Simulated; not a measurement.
The calculation used DFT PBE, scalar-relativistic, plane waves, PAW. Settings: cutoff 420 eV, Γ-centred meshes spaced at most about 0.3 Å⁻¹, and about 0.25 Å⁻¹ or finer for metals (2π included), Gaussian smearing. No spin polarisation in the final relaxations.

All energies are static (0 K, no zero-point motion). All come from trial cells, and lower structures may exist.

Question: Order these relaxed structures of Si by energy, lowest first, with the energy over the lowest of them.
A.

```
Si
1.0
    -3.46869    3.46869    1.28461
     3.46869   -3.46869    1.28461
     3.46869    3.46869   -1.28461
Si
4
Cartesian
  3.4687 1.7343 0.3212
  0.0000 1.7343 1.6058
  1.7343 3.4687 -0.3212
  1.7343 0.0000 0.9635
```

B.

```
Si
1.0
     2.64784    0.00000    0.00000
    -1.32392    2.29310    0.00000
     0.00000    0.00000    2.48734
Si
1
Direct
  0.00000 0.00000 0.50000
```

C.

```
Si
1.0
     2.53236    0.00000    0.00000
     0.00000    2.53236    0.00000
     0.00000    0.00000    2.53236
Si
1
Direct
  0.00000 0.00000 0.00000
```

D.

```
Si
1.0
    -1.63924    1.73582    3.09372
     1.63924   -1.73582    3.09372
     1.63924    1.73582   -3.09372
Si
2
Direct
  0.30865 0.80865 0.50000
  0.69135 0.19135 0.50000
```

Answer: D (0 meV/atom), B (21 meV/atom), C (65 meV/atom), A (154 meV/atom). Forms: D Immm; B simple hexagonal type, P6/mmm; C simple cubic type, Pm-3m; A I4_1/amd. Counting all near atoms (those within 1.25 times the shortest such distance or 1.15 times the sum of covalent radii; a plus sign parts nearer from farther groups): D has Si 5; B has Si 8; C has Si 6; A has Si 6+4.

With atoms moved at random, Immm came back. Other cells relaxed within their symmetry can be saddle points. The P6/mmm cell of Si came from shaking the Pm-3m one. The part of the Crystallography Open Database at hand lists Si in space groups No. 64, 74, 164, 191, 194 and others; sharing a group (P6/mmm) doesn't make a cell the listed structure. Some types were kept out of the candidates beforehand, so the set may lack a known form.

Time and hardware: 4 of the runs behind this (PBE cell relaxation) took 99 s to 4.9 min of wall time each, on one thread of various Arm Neoverse and Intel Xeon processors. Launch command: `dft run input.yaml --threads 1 --pin off --max-ram 2560MiB --backend cpu --events-out ev --progress --plain --runs-dir out`. The hosts were shared, so the times are rough. The program was a development build.
